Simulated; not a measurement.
Theory: DFT PBE, scalar-relativistic, plane waves, PAW. All cells share a 420 eV cutoff and Γ-centred k meshes spaced about 0.3 Å⁻¹ or finer (0.25 for metals, 2π included). No spin polarisation.

These are static total energies at zero pressure.

Two forms of Zr4Si3 were relaxed alike.

A.

```
Zr Si
1.0
    -4.06143    4.06143    4.06143
     4.06143   -4.06143    4.06143
     4.06143    4.06143   -4.06143
Zr Si
8 6
Direct
  0.50000 0.00000 0.86406
  0.00000 0.36406 0.50000
  0.86406 0.50000 0.00000
  0.50000 0.00000 0.36406
  0.13594 0.13594 0.13594
  0.00000 0.86406 0.50000
  0.36406 0.50000 0.00000
  0.63594 0.63594 0.63594
  0.62500 0.37500 0.25000
  0.12500 0.75000 0.87500
  0.75000 0.87500 0.12500
  0.87500 0.12500 0.75000
  0.37500 0.25000 0.62500
  0.25000 0.62500 0.37500
```

B.

```
Zr Si
1.0
     6.49165   -1.93139    0.00000
     6.49165    1.93139    0.00000
    -3.23154    0.00000    5.75772
Zr Si
4 3
Direct
  0.12218 0.12218 0.76763
  0.61820 0.61820 0.31225
  0.87782 0.87782 0.23237
  0.38180 0.38180 0.68775
  0.76262 0.76262 0.77186
  0.23738 0.23738 0.22814
  0.00000 0.00000 0.00000
```

Task: Which form is favoured at zero pressure, and by what margin per atom?

Result: A is lower, by 245 meV/atom. A has space group I-43d (No. 220), 19.1 Å³/atom and no gap on its mesh; B has space group C2/m (No. 12), 20.6 Å³/atom and no gap. Counting Si atoms around Zr (those within 1.25 times the shortest such distance or 1.15 times the sum of covalent radii, 1.27 where that leaves under three; a plus sign parts nearer from farther groups; a slash parts the counts of unlike sites), A has Zr 3+3 and B has Zr 4/5. The denser one is the lower, and pressure would at first widen the difference. Both come from trial cells of a structure search.

Trial moments fell under 0.15 μB along the way in I-43d and C2/m; another start might hold them. With atoms moved at random, A came back. B had no clear such test and can be a saddle point.

Wall times, where recorded: PBE single point (2 runs, 7 to 14 atoms), 35 to 43 s each on one thread; PBE cell relaxation (2 runs, 7 to 14 atoms), 93 s to 2.6 min each on one thread; PBE phonon run, 9.8 min on 3 threads. They ran on Intel Xeon Platinum 8488C (Sapphire Rapids). Launch command of the longest: `dft run input.yaml --threads 3 --pin off --max-ram 7680MiB --backend cpu --events-out ev --progress --plain --runs-dir out`. The times give a sense of scale, and aren't a controlled comparison. The hosts were shared, so the times are rough. The program was a development build.
